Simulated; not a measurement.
All numbers below come from an electronic-structure code, DFT PBE, scalar-relativistic, plane waves, PAW. Cutoff 420 eV, Γ-centred 14×14×14 mesh (7-atom cell), Gaussian smearing of 0.10 eV, no spin polarisation.

Formation energies are uncorrected and count from the elements' standard states at the same level.

Task: Give a relaxed trial structure of a tetragonal metal that holds Al and 1 more element, with a formation energy near −0.52 eV/atom and about 14 Å³ per atom, in a cell of 7 atoms.

Result: Al₃Ru₄, space group I4/mmm (No. 139). Al on a site of symmetry 4/mmm has 8 Ru at 2.59 Å and 6 Al at 2.94–2.98 Å; Al on a site of symmetry 4mm is surrounded by 8 Ru at 2.55–2.67 Å, 5 Al at 2.94–2.98 Å and 1 Ru at 3.23 Å; around Ru on its first site lie 8 Al at 2.55–2.59 Å and 6 Ru at 2.98–3.07 Å; around Ru on its second site lie 4 Ru at 2.64 Å, 4 Al at 2.67 Å, 5 Ru at 2.98–3.07 Å and 1 Al at 3.23 Å.

```cif
data_structure
_symmetry_space_group_name_H-M 'P 1'
_symmetry_Int_Tables_number 1
_cell_length_a 10.9556
_cell_length_b 10.9556
_cell_length_c 10.9556
_cell_angle_alpha 164.387
_cell_angle_beta 164.387
_cell_angle_gamma 22.149
_cell_volume 95.23
loop_
_atom_site_label
_atom_site_type_symbol
_atom_site_fract_x
_atom_site_fract_y
_atom_site_fract_z
_atom_site_occupancy
Al1 Al 0.00000 0.00000 0.00000 1
Al2 Al 0.13685 0.13685 0.00000 1
Al3 Al 0.86315 0.86315 0.00000 1
Ru1 Ru 0.57024 0.57024 0.00000 1
Ru2 Ru 0.42976 0.42976 0.00000 1
Ru3 Ru 0.71292 0.71292 0.00000 1
Ru4 Ru 0.28708 0.28708 0.00000 1
```

- Volume per atom: 13.60 Å³
- Density: 8.46 g/cm³
- Energy over the elements: −0.52 eV/atom
- Gap on the 14×14×14 mesh of the 7-atom cell: 0 eV (a metal)

The cell was found from a proposed guess, not taken from experiment. Other answers may fit too; this one was computed.

A later test with randomly moved atoms came back to the same energy, though modes that don't fit the test's cell weren't probed.

Wall-clock times with 7 atoms in the input, where recorded: PBE single point, 44 s; PBE cell relaxation (2 runs), 37 s to 4.2 min each. They ran on one thread of Arm Neoverse V2. Launch command: `dft run input.yaml --threads 1 --pin off --max-ram 2560MiB --backend cpu --events-out ev --progress --plain --runs-dir out`. Each time covers all that its run computed. The hosts were shared, and the program was a development build.
